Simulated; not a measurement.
The cell is an ordered 8-atom cell of AlGa3N4 on the zincblende lattice (I-42m); cell and atoms were relaxed with r2SCAN. Al is surrounded by 4 N at 1.89 Å; N is surrounded by 1 Al at 1.89 Å and 3 Ga at 1.95 Å; Ga is surrounded by 4 N at 1.95 Å.

Space group I-42m (No. 121). a = 4.466 Å, b = 4.466 Å, c = 8.928 Å, α = 90.00°, β = 90.00°, γ = 90.00°
```tsv
atom	site	symmetry	x	y	z
Al	2a	-42m	0.0000	0.0000	0.0000
N	8i	..m	0.2439	0.2439	0.1223
Ga	4d	-4..	0.0000	0.5000	0.2500
Ga	2b	-42m	0.5000	0.5000	0.0000
```

4 runs of a plane-wave code on this cell differ in the functional (and in the settings that go with it). Levels are in eV from each run's valence top; v1 is the last filled band, c1 the first empty one.

Run A, mean stress -0.3 GPa (compression positive):

| point | v2 | v1 | c1 | c2 |
| --- | --- | --- | --- | --- |
| Γ | 0.00 | 0.00 | 4.32 | 5.30 |
| X | -0.75 | -0.69 | 7.20 | 7.59 |
| P | -0.94 | -0.70 | 7.93 | 8.16 |
| N | -1.13 | -0.87 | 7.83 | 7.91 |

Run B, mean stress -0.2 GPa (compression positive):

| point | v2 | v1 | c1 | c2 |
| --- | --- | --- | --- | --- |
| Γ | 0.00 | 0.00 | 3.62 | 4.57 |
| X | -0.74 | -0.68 | 6.47 | 6.85 |
| P | -0.93 | -0.69 | 7.19 | 7.42 |
| N | -1.12 | -0.86 | 7.08 | 7.15 |

Run C, mean stress 0.0 GPa (compression positive):

| point | v2 | v1 | c1 | c2 |
| --- | --- | --- | --- | --- |
| Γ | 0.00 | 0.00 | 2.80 | 3.91 |
| X | -0.73 | -0.66 | 5.57 | 5.98 |
| P | -0.90 | -0.67 | 6.26 | 6.47 |
| N | -1.06 | -0.83 | 6.23 | 6.24 |

Run D, mean stress +5.8 GPa (compression positive):

| point | v2 | v1 | c1 | c2 |
| --- | --- | --- | --- | --- |
| Γ | 0.00 | 0.00 | 2.34 | 3.44 |
| X | -0.71 | -0.65 | 4.99 | 5.38 |
| P | -0.89 | -0.66 | 5.67 | 5.87 |
| N | -1.03 | -0.82 | 5.66 | 5.67 |

Q: Match the runs to PBE, r2SCAN, HSE06, PBE0.

A: A is PBE0, B is HSE06, C is r2SCAN, D is PBE. In order of the gap: PBE 2.34, r2SCAN 2.80, HSE06 3.62, PBE0 4.32 eV.

These are computed values for a spin-unpolarised cell that may be hypothetical; none is a measurement.

The program warns that its thresholds are loose for a hybrid's stress.

The meshes of the hybrids are coarse, so their gaps aren't converged to the digits shown.

Wall time of the runs with 8 atoms in the input: PBE band structure, 3.4 s; r2SCAN single point, 5 s; r2SCAN relaxation, 15 s; PBE relaxation, 21 s; PBE0 single point, 34 s; HSE06 single point, 35 s. They ran on 4 threads of AMD EPYC 9R45 (Zen 5). Launch command: `dft run input.yaml --threads 4 --pin off --max-ram 6451MiB --backend cpu --events-out ev --progress --plain --runs-dir out`. Each time covers all that its run computed. The hosts were shared, so the times are rough. The program was a development build.
